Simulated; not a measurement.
**Is this SrNb2 structure a true minimum?**

All numbers below come from an electronic-structure code, DFT PBE, scalar-relativistic, plane waves, PAW. Plane waves to 420 eV, a k mesh through Γ of 8×8×8 on the computed 6-atom cell and Gaussian smearing (0.10 eV); no spin polarisation.

The cell below (6 atoms, Fd-3m (No. 227)) is relaxed within its symmetry. It is a trial structure, and others of SrNb2 can lie lower.

```yaml
crystal:
  lattice:
    - [0.00000, 4.19412, 4.19412]
    - [4.19412, 0.00000, 4.19412]
    - [4.19412, 4.19412, 0.00000]
  atoms:
    - { symbol: Sr, position: [0.50000, 0.50000, 0.50000] }
    - { symbol: Sr, position: [0.75000, 0.75000, 0.75000] }
    - { symbol: Nb, position: [0.12500, 0.12500, 0.12500] }
    - { symbol: Nb, position: [0.62500, 0.12500, 0.12500] }
    - { symbol: Nb, position: [0.12500, 0.12500, 0.62500] }
    - { symbol: Nb, position: [0.12500, 0.62500, 0.12500] }
```

For the test it was strained at random by about 1.5 %, the atoms were moved at random (σ = 0.05 Å), and all was relaxed without symmetry on a coarse k mesh with 0.1 eV smearing.

The k mesh leaves about 4 meV/atom of noise in metals.

Q: What happens?

A: It doesn't return. The energy falls by 15 meV/atom on that mesh, the volume changes by +2.6 %, and the end has space group R3m (No. 160) at a loose tolerance. Relaxed again on a k mesh of 12×12×12, the new structure lies 11 meV/atom below the first. Space group R3m (No. 160), trigonal, a = 6.056 Å, c = 14.263 Å. Around Sr on Wyckoff site a (1 atom of the primitive cell) lie 12 Nb at 3.51–3.54 Å and 4 Sr at 3.56–3.70 Å; Sr on Wyckoff site a (1 atom of the primitive cell) is coordinated by 12 Nb at 3.40–3.56 Å and 4 Sr at 3.56–3.70 Å; Nb on Wyckoff site b (3 atoms of the primitive cell) is coordinated by 4 Nb at 2.73–3.03 Å, 2 Nb at 3.33 Å and 6 Sr at 3.40–3.54 Å; Nb on Wyckoff site a (1 atom of the primitive cell) has 6 Nb at 2.88–3.03 Å and 6 Sr at 3.54–3.56 Å.

```cif
data_structure
_symmetry_space_group_name_H-M 'R3m:H'
_symmetry_Int_Tables_number 160
_cell_length_a 6.0560
_cell_length_b 6.0560
_cell_length_c 14.2634
_cell_angle_alpha 90.000
_cell_angle_beta 90.000
_cell_angle_gamma 120.000
_cell_volume 453.02
loop_
_atom_site_label
_atom_site_type_symbol
_atom_site_symmetry_multiplicity
_atom_site_Wyckoff_symbol
_atom_site_fract_x
_atom_site_fract_y
_atom_site_fract_z
_atom_site_occupancy
Sr1 Sr 3 a 0.33333 0.66667 0.16480 1
Sr2 Sr 3 a 0.33333 0.66667 0.41421 1
Nb1 Nb 9 b 0.15013 0.30027 0.95910 1
Nb2 Nb 3 a 0.33333 0.66667 0.79475 1
```

Cost: 4 runs of about 29 core-minutes in all, on Arm Neoverse V1 (shared hosts).